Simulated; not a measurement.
# Te$_{2}$Ru: frozen-core PAW against all-electron methods

```yaml
crystal:
  lattice:
    - [0.00000, 3.26781, 3.26781]
    - [3.26781, 0.00000, 3.26781]
    - [3.26781, 3.26781, 0.00000]
  atoms:
    - { symbol: Ru, position: [0.00000, 0.00000, 0.00000] }
    - { symbol: Te, position: [0.25000, 0.25000, 0.25000] }
    - { symbol: Te, position: [0.75000, 0.75000, 0.75000] }
```

Atom numbers follow the list: Ru1, Te2, Te3.

Conventional cell: a = 6.536 Å, b = 6.536 Å, c = 6.536 Å, α = 90.00°, β = 90.00°, γ = 90.00°. Ru (atom 1) has 8 Te at 2.83 Å as nearest neighbours. Te (atom 2) is surrounded by 4 Ru at 2.83 Å.

The cell was built from the fluorite type and relaxed in the same program, and has space group Fm-3m; it needn't be a known or the stable phase.

No spin–orbit coupling, which matters for the heavy atoms here.

Methods: DFT, PBE, PAW with the program's default frozen-core files, scalar-relativistic; DFT, PBE, all-electron PAW with datasets made for the crystal, scalar-relativistic; DFT, PBE, all-electron LAPW, scalar-relativistic.

For PAW: a Γ-centred 10×10×10 k mesh, Fermi–Dirac smearing of 0.03 eV, cutoff 420 eV, no spin polarisation. The crystal-made all-electron datasets (AE datasets) take a cutoff of 240 eV at this cell. LAPW targets a basis error of 1 meV/atom. The runs share mesh, smearing and spin set-up. Plane-wave (PAW) pressures include the program's estimate of the Pulay term.

Stress and pressure are positive in compression.

Levels count from the Fermi level.

```csv
quantity,PAW,AE datasets,LAPW
pressure (GPa),0.01,0.00,0.00
highest filled level at X (eV),-0.405,-0.405,-0.405
lowest empty level at X (eV),2.374,2.375,2.375
highest filled level at K (eV),-0.154,-0.154,-0.154
lowest empty level at K (eV),0.833,0.834,0.834
highest filled level at U (eV),-0.154,-0.154,-0.154
lowest empty level at U (eV),0.833,0.834,0.834
```

PAW's pressure differs from the LAPW value by about 0.01 GPa or less.

Cost: 3 timed runs behind this (inputs of 3 atoms) took 29 to 56 s of wall time each, on one thread (processor not recorded). Launch command: `dft run input.yaml --threads 1 --pin off --max-ram 3072MiB --backend cpu --events-out ev --progress --plain --runs-dir out`. The program was a development build.
